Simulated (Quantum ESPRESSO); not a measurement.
# BN (F-43m): modes at Γ and the response to a field

Which modes does BN (F-43m) have at the zone centre?

Program: Quantum ESPRESSO 7.5. Level of theory: DFT LDA, scalar-relativistic, plane waves, PseudoDojo norm-conserving pseudopotentials. Results are calculated unless marked as measured.

## (1) The starting structure

It takes space group F-43m (No. 216, cubic). Conventional cell: a = 3.626 Å, b = 3.626 Å, c = 3.626 Å, α = 90.00°, β = 90.00°, γ = 90.00°. B has 4 N at 1.57 Å nearest. Nearest to N lie 4 B at 1.57 Å. Farther neighbours and most contacts between anions are not listed.

Structure file:

```cif
data_structure
_symmetry_space_group_name_H-M 'P 1'
_symmetry_Int_Tables_number 1
_cell_length_a 2.5640
_cell_length_b 2.5640
_cell_length_c 2.5640
_cell_angle_alpha 60.000
_cell_angle_beta 60.000
_cell_angle_gamma 60.000
_cell_volume 11.92
loop_
_atom_site_label
_atom_site_type_symbol
_atom_site_fract_x
_atom_site_fract_y
_atom_site_fract_z
_atom_site_occupancy
B1 B 0.00000 0.00000 0.00000 1
N2 N 0.75000 0.75000 0.75000 1
```

## (2) A probe with smearing

Before anything dear is run, a loose run with smearing shows whether this is a metal and how far the cell is from rest.

File probe.in:

```
 &control
    calculation='scf',
    prefix='x',
    outdir='./tmp',
    pseudo_dir='./pseudo',
    tprnfor=.true.,
    tstress=.true.,
    verbosity='high',
 /
 &system
    ibrav=2,
    celldm(1)=6.85215071,
    nat=2,
    ntyp=2,
    ecutwfc=92.0,
    occupations='smearing',
    smearing='gaussian',
    degauss=0.01,
 /
 &electrons
    conv_thr=1.0d-07,
    mixing_beta=0.7,
    electron_maxstep=100,
 /
ATOMIC_SPECIES
 B      10.8100  B.upf
 N      14.0070  N.upf
ATOMIC_POSITIONS crystal
 B      0.000000000   0.000000000   0.000000000
 N      0.750000000   0.750000000   0.750000000
K_POINTS automatic
 8 8 8 0 0 0
```

The run is started by

```console
$ OMP_NUM_THREADS=1 mpirun -n 4 pw.x -nk 4 -in probe.in > probe.out
```

Log:

```text
[banners, grids, parts of the stress and lines that vanish by symmetry left out]
Program PWSCF v.7.5
     bravais-lattice index     =            2
     lattice parameter (alat)  =       6.8522  a.u.
[...]
kinetic-energy cutoff     =      92.0000  Ry
     charge density cutoff     =     368.0000  Ry
     scf convergence threshold =      1.0E-07
[...]
Exchange-correlation= SLA  PW   NOGX NOGC
                           (   1   4   0   0   0   0   0)
[...]
24 Sym. Ops. (no inversion) found
[...]
(     0          1          0      )
                  (     0          0          1      )
[...]
(  0.0000000  1.0000000  0.0000000 )
                  (  0.0000000  0.0000000  1.0000000 )
[...]
(     1          0         -1      )
                  (     0          0         -1      )
[...]
(  0.0000000  1.0000000  0.0000000 )
[...]
(    -1          0          1      )
                  (    -1          0          0      )
[...]
(  0.0000000  0.0000000  1.0000000 )
                  (  0.0000000 -1.0000000  0.0000000 )
[...]
number of k points=    29  Gaussian smearing, width (Ry)=  0.0100
[...]
End of self-consistent calculation
[...]
the Fermi energy is    14.5872 ev
!    total energy              =     -26.85054807 Ry
[...]
convergence has been achieved in   6 iterations
[...]
atom    1 type  1   force =     0.00000000    0.00000000    0.00000000
     atom    2 type  2   force =     0.00000000    0.00000000   -0.00000000
[...]
Total force =     0.000000     Total SCF correction =     0.000000
[...]
total   stress  (Ry/bohr**3)                   (kbar)     P=     -139.06
[...]
XML data file, charge density, pseudopotentials, collected wavefunctions

   JOB DONE.
```

Wall time 1.4 s (4 MPI ranks of Arm Neoverse V2, shared host).

Read from the output:

* volume per atom: 5.959 Å³
* pressure: -13.91 GPa
* gap on the k-mesh: 4.406 eV

A gap of 4.4 eV opens on this mesh, so the crystal is taken as an insulator; the start stands at -14 GPa.

## (3) Relaxing the cell and atoms

The relaxation runs at a cutoff a fifth above that of the response, since stress converges more slowly with the basis than frequencies do. Forces and stress are brought to rest with tight thresholds.

File relax.in:

```
 &control
    calculation='vc-relax',
    prefix='x',
    outdir='./tmp',
    pseudo_dir='./pseudo',
    tprnfor=.true.,
    tstress=.true.,
    forc_conv_thr=2.0d-05,
    etot_conv_thr=1.0d-07,
    nstep=40,
 /
 &system
    ibrav=2,
    celldm(1)=6.85215071,
    nat=2,
    ntyp=2,
    ecutwfc=110,
    occupations='fixed',
    nbnd=6,
 /
 &electrons
    conv_thr=1.0d-11,
    mixing_beta=0.7,
    electron_maxstep=100,
 /
 &ions
 /
 &cell
    press_conv_thr=0.2,
 /
ATOMIC_SPECIES
 B      10.8100  B.upf
 N      14.0070  N.upf
ATOMIC_POSITIONS crystal
 B      0.000000000   0.000000000   0.000000000
 N      0.750000000   0.750000000   0.750000000
K_POINTS automatic
 12 12 12 0 0 0
```

The run is started by

```console
$ OMP_NUM_THREADS=1 mpirun -n 4 pw.x -nk 4 -in relax.in > relax.out
```

Log:

```text
[banners, grids, parts of the stress and lines that vanish by symmetry left out]
[banner, memory and clock lines left out]
Program PWSCF v.7.5

[...]
kinetic-energy cutoff     =     110.0000  Ry
     charge density cutoff     =     440.0000  Ry
     scf convergence threshold =      1.0E-11
[...]
energy convergence thresh.=      1.0E-07
     force convergence thresh. =      2.0E-05
     press convergence thresh. =      2.0E-01
     Exchange-correlation= SLA  PW   NOGX NOGC
                           (   1   4   0   0   0   0   0)
[...]
24 Sym. Ops. (no inversion) found
[...]
number of k points=    72
[...]
c_bands:  1 eigenvalues not converged
[...]
End of self-consistent calculation
[...]
highest occupied, lowest unoccupied level (ev):    10.7636   15.1703
!    total energy              =     -26.85058917 Ry
[...]
convergence has been achieved in  15 iterations
[...]
atom    1 type  1   force =    -0.00000000   -0.00000000   -0.00000000
     atom    2 type  2   force =     0.00000000    0.00000000    0.00000000
     Total force =     0.000000     Total SCF correction =     0.000000
[...]
total   stress  (Ry/bohr**3)                   (kbar)     P=     -138.85
[...]
number of bfgs steps    =   0
[...]
CELL_PARAMETERS (alat=  6.85215071)
[...]
ATOMIC_POSITIONS (crystal)
B                0.0000000000       -0.0000000000        0.0000000000
N                0.7500000000        0.7500000000        0.7500000000
[...]
New effective cutoffs (rho, wfc):  461.26  115.37
[...]
c_bands:  2 eigenvalues not converged
[...]
End of self-consistent calculation
[...]
highest occupied, lowest unoccupied level (ev):    11.9333   16.4368
!    total energy              =     -26.85072756 Ry
[...]
convergence has been achieved in   9 iterations
[...]
atom    1 type  1   force =     0.00000000    0.00000000    0.00000000
     atom    2 type  2   force =     0.00000000   -0.00000000   -0.00000000
     Total force =     0.000000     Total SCF correction =     0.000000
[...]
total   stress  (Ry/bohr**3)                   (kbar)     P=      147.35
[...]
number of bfgs steps    =   1
[...]
CELL_PARAMETERS (alat=  6.85215071)
[...]
ATOMIC_POSITIONS (crystal)
B                0.0000000000       -0.0000000000        0.0000000000
[...]
ATOMIC_POSITIONS (crystal)
[...]
New effective cutoffs (rho, wfc):  450.74  112.73
[...]
End of self-consistent calculation
[...]
highest occupied, lowest unoccupied level (ev):    11.3591   15.8161
!    total energy              =     -26.85201131 Ry
[...]
convergence has been achieved in   6 iterations
[...]
atom    1 type  1   force =     0.00000000    0.00000000    0.00000000
     atom    2 type  2   force =    -0.00000000   -0.00000000   -0.00000000
     Total force =     0.000000     Total SCF correction =     0.000000
[...]
total   stress  (Ry/bohr**3)                   (kbar)     P=       -0.30
[...]
number of bfgs steps    =   3
[...]
small trust_radius: resetting bfgs history
[...]
CELL_PARAMETERS (alat=  6.85215071)
[...]
ATOMIC_POSITIONS (crystal)
[...]
New effective cutoffs (rho, wfc):  450.78  112.74
[...]
End of self-consistent calculation
[...]
highest occupied, lowest unoccupied level (ev):    11.3615   15.8188
!    total energy              =     -26.85201131 Ry
[...]
convergence has been achieved in   6 iterations
[...]
atom    1 type  1   force =    -0.00000000    0.00000000    0.00000000
     atom    2 type  2   force =     0.00000000   -0.00000000   -0.00000000
     Total force =     0.000000     Total SCF correction =     0.000000
[...]
total   stress  (Ry/bohr**3)                   (kbar)     P=        0.31
[...]
number of bfgs steps    =   4
[...]
resetting bfgs history
     Message from routine bfgs:
[...]
CELL_PARAMETERS (alat=  6.85215071)
[...]
ATOMIC_POSITIONS (crystal)
[...]
New effective cutoffs (rho, wfc):  450.78  112.74
[...]
End of self-consistent calculation
[...]
highest occupied, lowest unoccupied level (ev):    11.3615   15.8188
!    total energy              =     -26.85201131 Ry
[...]
convergence has been achieved in   1 iterations
[...]
atom    1 type  1   force =     0.00000000    0.00000000    0.00000000
     atom    2 type  2   force =    -0.00000000   -0.00000000   -0.00000000
     Total force =     0.000000     Total SCF correction =     0.000000
[...]
total   stress  (Ry/bohr**3)                   (kbar)     P=        0.31
[...]
Message from routine bfgs:
[...]
bfgs failed after   6 scf cycles and   4 bfgs steps, convergence not achieved
[...]
End of BFGS Geometry Optimization
     Final enthalpy           =     -26.8520113059 Ry
     File ./tmp/x.bfgs deleted, as requested
[...]
CELL_PARAMETERS (alat=  6.85215071)
[...]
ATOMIC_POSITIONS (crystal)
B               -0.0000000000       -0.0000000000        0.0000000000
N                0.7500000000        0.7500000000        0.7500000000
[...]
XML data file, charge density, pseudopotentials, collected wavefunctions
```

Elapsed: 15 s, on 4 MPI ranks.

The run stopped without converging: the BFGS search stopped short of its thresholds.

Forces and stress had fallen to the noise beside the minimum, so the last cell was taken on.

Over 6 steps the volume went from 5.959 to 5.742 Å³ an atom and the energy fell by 9.67 meV an atom.

## (4) Ground state

The response is built on this ground state, so it is converged far tighter than an energy would need. With a gap, occupations are fixed, which also allows the response to an electric field.

File scf.in:

```
 &control
    calculation='scf',
    prefix='x',
    outdir='./tmp',
    pseudo_dir='./pseudo',
    tprnfor=.true.,
    tstress=.true.,
 /
 &system
    ibrav=2,
    celldm(1)=6.76779224,
    nat=2,
    ntyp=2,
    ecutwfc=92.0,
    occupations='fixed',
    nbnd=6,
 /
 &electrons
    conv_thr=1.0d-12,
    mixing_beta=0.7,
    electron_maxstep=100,
 /
ATOMIC_SPECIES
 B      10.8100  B.upf
 N      14.0070  N.upf
ATOMIC_POSITIONS crystal
 B      0.000000000   0.000000000   0.000000000
 N      0.750000000   0.750000000   0.750000000
K_POINTS automatic
 12 12 12 0 0 0
```

The run is started by

```console
$ OMP_NUM_THREADS=1 mpirun -n 4 pw.x -nk 4 -in scf.in > scf.out
```

Log:

```text
[banners, grids, parts of the stress and lines that vanish by symmetry left out]
[banner, memory and clock lines left out]
Program PWSCF v.7.5

[...]
kinetic-energy cutoff     =      92.0000  Ry
     charge density cutoff     =     368.0000  Ry
     scf convergence threshold =      1.0E-12
[...]
Exchange-correlation= SLA  PW   NOGX NOGC
                           (   1   4   0   0   0   0   0)
[...]
24 Sym. Ops. (no inversion) found
[...]
number of k points=    72
[...]
c_bands:  1 eigenvalues not converged
[...]
c_bands:  1 eigenvalues not converged
[...]
End of self-consistent calculation
[...]
highest occupied, lowest unoccupied level (ev):    11.3616   15.8188
!    total energy              =     -26.85198683 Ry
[...]
convergence has been achieved in  14 iterations
[...]
atom    1 type  1   force =     0.00000000    0.00000000    0.00000000
     atom    2 type  2   force =     0.00000000    0.00000000    0.00000000
     Total force =     0.000000     Total SCF correction =     0.000000
[...]
total   stress  (Ry/bohr**3)                   (kbar)     P=        0.29
[...]
XML data file, charge density, pseudopotentials, collected wavefunctions
```

Run time: 3.2 s. Hardware: 4 MPI ranks.

Numbers from this step:

| Property | Result |
| --- | --- |
| volume per atom | 5.742 Å³ |
| pressure | 0.02900 GPa |
| gap on the k-mesh | 4.457 eV |

The cell stands at 0.029 GPa, close enough for phonons.

(Continued in part 2 of 4.)

[Host names and launcher messages were left out of these logs when they were recorded.]

[Logs are printed without paths, hosts, clocks, repeated set-up lines and the standing remarks that a program may print on its own settings, such as how far it seeks lower states.]

[Hosts, paths, dates, database ids (printed as entryN), source tags and the programs' standing remarks are cut or masked in the printed files.]
